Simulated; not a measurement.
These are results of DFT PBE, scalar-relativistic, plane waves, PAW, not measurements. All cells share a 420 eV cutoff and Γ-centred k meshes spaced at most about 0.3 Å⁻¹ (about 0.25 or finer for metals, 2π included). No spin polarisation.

Each guess is relaxed in cell and atoms at zero pressure, on a coarse mesh first where it starts far from rest and then on a converged one. The steps can't lower the symmetry of the start, but it can rise. Energies are static (0 K, no zero-point motion).

Two unrelaxed guesses for Mg₃GeN:

A.

```cif
data_structure
_symmetry_space_group_name_H-M 'Pm-3m'
_symmetry_Int_Tables_number 221
_cell_length_a 4.3394
_cell_length_b 4.3394
_cell_length_c 4.3394
_cell_angle_alpha 90.000
_cell_angle_beta 90.000
_cell_angle_gamma 90.000
_cell_volume 81.71
loop_
_atom_site_label
_atom_site_type_symbol
_atom_site_symmetry_multiplicity
_atom_site_Wyckoff_symbol
_atom_site_fract_x
_atom_site_fract_y
_atom_site_fract_z
_atom_site_occupancy
Mg1 Mg 3 c 0.00000 0.50000 0.50000 1
Ge1 Ge 1 b 0.50000 0.50000 0.50000 1
N1 N 1 a 0.00000 0.00000 0.00000 1
```

B.

```cif
data_structure
_symmetry_space_group_name_H-M 'Pm-3m'
_symmetry_Int_Tables_number 221
_cell_length_a 4.2363
_cell_length_b 4.2363
_cell_length_c 4.2363
_cell_angle_alpha 90.000
_cell_angle_beta 90.000
_cell_angle_gamma 90.000
_cell_volume 76.02
loop_
_atom_site_label
_atom_site_type_symbol
_atom_site_symmetry_multiplicity
_atom_site_Wyckoff_symbol
_atom_site_fract_x
_atom_site_fract_y
_atom_site_fract_z
_atom_site_occupancy
Mg1 Mg 3 c 0.50000 0.50000 0.00000 1
Ge1 Ge 1 a 0.00000 0.00000 0.00000 1
N1 N 1 b 0.50000 0.50000 0.50000 1
```

**Question.** Where do they end, and which end is lower?

**Answer.** B ends lower, by 1.38 eV/atom. A: Pm-3m at 16.3 Å³/atom → Pm-3m (antiperovskite type) at 23.4 Å³/atom; B: Pm-3m at 15.2 Å³/atom → Pm-3m (antiperovskite type) at 15.6 Å³/atom. Counting Ge or N atoms around Mg (for each partner element, those within 1.25 times its shortest distance or 1.15 times the sum of covalent radii, where it is the nearest in units of that sum or under 1.3; a plus sign parts groups by distance over the sum of covalent radii), the end of A has Mg 2 and the end of B has Mg 2+4. End of A. Conventional cell: a = 4.889 Å. Mg has 2 Ge at 2.44 Å, 4 N at 3.46 Å and 8 Mg at 3.46 Å; Ge is surrounded by 6 Mg at 2.44 Å; around N lie 12 Mg at 3.46 Å (long against covalent radii, as for large ions). End of B. Conventional cell: a = 4.276 Å. Around Mg lie 2 N at 2.14 Å, 4 Ge at 3.02 Å and 8 Mg at 3.02 Å; Ge is surrounded by 12 Mg at 3.02 Å; N is surrounded by 6 Mg at 2.14 Å.

Ends held by symmetry can be saddle points.
